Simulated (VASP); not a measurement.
# TaBr5 (P6_3/mmc) in VASP: further runs, part 2 of 2

VASP 6.6.1. Earlier steps stand in the parts before.

## Step 3: Relaxation of cell and atoms, PBE

This run uses another cell than the first one, of 48.01 Å³/atom, 1.048 times its volume.

INCAR reads:

```
SYSTEM = TaBr5
PREC = Accurate
ENCUT = 520
EDIFF = 1E-7
ISMEAR = 0
SIGMA = 0.03
LREAL = .False.
LASPH = .True.
NELM = 120
ALGO = Normal
ISIF = 3
LWAVE = .False.
LCHARG = .False.
GGA = PE
IBRION = 2
NSW = 60
EDIFFG = -0.005
POTIM = 0.3
KPAR = 4
```

KPOINTS reads:

```
regular mesh
0
Gamma
  4 4 4
  0 0 0
```

POSCAR reads:

```
TaBr5                                   
1.0
    8.5161744737     -0.0000000000     -0.0000000000
   -4.2580872369      7.3752234342      0.0000000000
    0.0000000000      0.0000000000      9.1718221204
  Ta              Br            
     2    10
Direct
     0.3333333300000021    0.6666666699999979    0.2500000000000000
     0.6666666699999979    0.3333333300000021    0.7500000000000000
     0.3333333300000021    0.6666666699999979    0.9782440092617143
     0.3333333300000021    0.6666666699999979    0.5217559907382857
     0.6638225717630049    0.8319112858814864    0.2500000000000000
     0.1680887141184816    0.8319112858814864    0.2500000000000000
     0.1680887141185135    0.3361774282370270    0.2500000000000000
     0.6666666699999979    0.3333333300000021    0.4782440092617142
     0.6666666699999979    0.3333333300000021    0.0217559907382858
     0.8319112858814864    0.6638225717629729    0.7500000000000000
     0.8319112858815183    0.1680887141185135    0.7500000000000000
     0.3361774282369950    0.1680887141185135    0.7500000000000000
```

Potentials or basis: VASP PAW PBE potentials, release 64 (Ta_pv, Br).

Command:

```
> cat potpaw_PBE.64/Ta_pv/POTCAR potpaw_PBE.64/Br/POTCAR > POTCAR
> mpirun -np 4 vasp_std > vasp.out
```

OUTCAR:

```text
SYSTEM = TaBr5
   PREC = Accurate
   ENCUT = 520
   EDIFF = 1E-7
   ISMEAR = 0
   LREAL = .False.
   LASPH = .True.
   NELM = 120
   ISIF = 3
   GGA = PE
   IBRION = 2
   NSW = 60
   EDIFFG = -0.005
   POTIM = 0.3

 ion  position               nearest neighbor table
   1  0.333  0.667  0.250-   6 2.44   7 2.44   5 2.44   4 2.49   3 2.49
   2  0.667  0.333  0.750-  11 2.44  10 2.44  12 2.44   9 2.49   8 2.49
   3  0.333  0.667  0.978-   1 2.49
[... 975 lines left out ...]

 VOLUME and BASIS-vectors are now :
 -----------------------------------------------------------------------------
  energy-cutoff  :      520.00
  volume of cell :      575.91
      direct lattice vectors                 reciprocal lattice vectors
     8.515730886  0.000000000  0.000000000     0.117429733  0.067798088  0.000000000
    -4.257865443  7.374839276  0.000000000    -0.000000000  0.135596175  0.000000000
     0.000000000 -0.000000000  9.170282213     0.000000000 -0.000000000  0.109047898

 POSITION                                       TOTAL-FORCE (eV/Angst)
 -----------------------------------------------------------------------------------
     -0.00000      4.91656      2.29257         0.000000     -0.000000     -0.000000
      4.25787      2.45828      6.87771         0.000000     -0.000000     -0.000000
     -0.00000      4.91656      8.97089         0.000000     -0.000000     -0.003338
     -0.00000      4.91656      4.78454         0.000000     -0.000000      0.003338
      2.11064      6.13514      2.29257         0.000223      0.000129      0.000000
     -2.11064      6.13514      2.29257        -0.000223      0.000129     -0.000000
     -0.00000      2.47940      2.29257         0.000000     -0.000258     -0.000000
      4.25787      2.45828      4.38575         0.000000     -0.000000     -0.003338
      4.25787      2.45828      0.19939         0.000000     -0.000000      0.003338
      4.25787      4.89544      6.87771        -0.000000      0.000258      0.000000
      6.36851      1.23970      6.87771         0.000223     -0.000129     -0.000000
      2.14722      1.23970      6.87771        -0.000223     -0.000129     -0.000000
 -----------------------------------------------------------------------------------
    total drift:                               -0.000031      0.000018      0.000000

  FREE ENERGIE OF THE ION-ELECTRON SYSTEM (eV)
  ---------------------------------------------------
  free  energy   TOTEN  =       -51.2239973813 eV

  energy  without entropy=      -51.2239973813  energy(sigma->0) =      -51.22399738

 reached required accuracy - stopping structural energy minimisation
```

OSZICAR:

```text
N       E                     dE             d eps       ncg     rms          rms(c)
DAV:   1     0.722011695979E+03    0.72201E+03   -0.38988E+04  1512   0.136E+03
DAV:   2     0.263939144069E+02   -0.69562E+03   -0.68357E+03  1813   0.253E+02
DAV:   3    -0.549559509252E+02   -0.81350E+02   -0.80947E+02  1488   0.912E+01
[... 19 lines left out ...]
DAV:   3    -0.512239965934E+02    0.72412E-05   -0.16305E-05  1481   0.139E-02    0.670E-03
DAV:   4    -0.512239965959E+02   -0.25439E-08   -0.23008E-06  1688   0.591E-03    0.361E-03
DAV:   5    -0.512239970226E+02   -0.42669E-06   -0.17432E-07   959   0.188E-03    0.166E-03
DAV:   6    -0.512239973264E+02   -0.30373E-06   -0.61934E-08   821   0.140E-03    0.575E-04
DAV:   7    -0.512239973813E+02   -0.54937E-07   -0.15986E-08   807   0.588E-04
   2 F= -.51223997E+02 E0= -.51223997E+02  d E =-.954355E-05
```

It took 2.2 min on 4 MPI ranks of AMD EPYC 9R45 (Zen 5), shared host; peak memory 0.84 GiB.

What came out:

* Free energy: -51.2240 eV
* Relaxed volume: 47.99 Å³/atom
* Relaxed cell: a = 8.516 Å, b = 8.516 Å, c = 9.170 Å, α = 90.00°, β = 90.00°, γ = 120.00°
* Space group after relaxing (to 0.05 Å): P6_3/mmc (No. 194)
* Energy gained by relaxing: 0.0 meV/atom
* Ionic steps: 2
* Pressure after relaxing: 0.0 GPa
* Largest force after relaxing: 0.003 eV/Å
* Band gap on the k mesh: 2.48 eV, indirect (least direct gap 2.50 eV)

Forces on the atoms (eV/Å):
```
Ta   0.000  0.000  0.000
Ta   0.000  0.000  0.000
Br   0.000  0.000 -0.003
Br   0.000  0.000  0.003
Br   0.000  0.000  0.000
Br   0.000  0.000  0.000
Br   0.000  0.000  0.000
Br   0.000  0.000 -0.003
Br   0.000  0.000  0.003
Br   0.000  0.000  0.000
Br   0.000  0.000  0.000
Br   0.000  0.000  0.000
```

Final structure:
```
Ta Br
1.0
     8.51573    0.00000    0.00000
    -4.25787    7.37484    0.00000
     0.00000    0.00000    9.17028
Ta Br
2 10
Direct
  0.33333 0.66667 0.25000
  0.66667 0.33333 0.75000
  0.33333 0.66667 0.97826
  0.33333 0.66667 0.52174
  0.66380 0.83190 0.25000
  0.16810 0.83190 0.25000
  0.16810 0.33620 0.25000
  0.66667 0.33333 0.47826
  0.66667 0.33333 0.02174
  0.83190 0.66380 0.75000
  0.83190 0.16810 0.75000
  0.33620 0.16810 0.75000
```

Caveat: spin-orbit coupling is left out, which moves the levels of the heavy elements. A k mesh can miss the band edges.
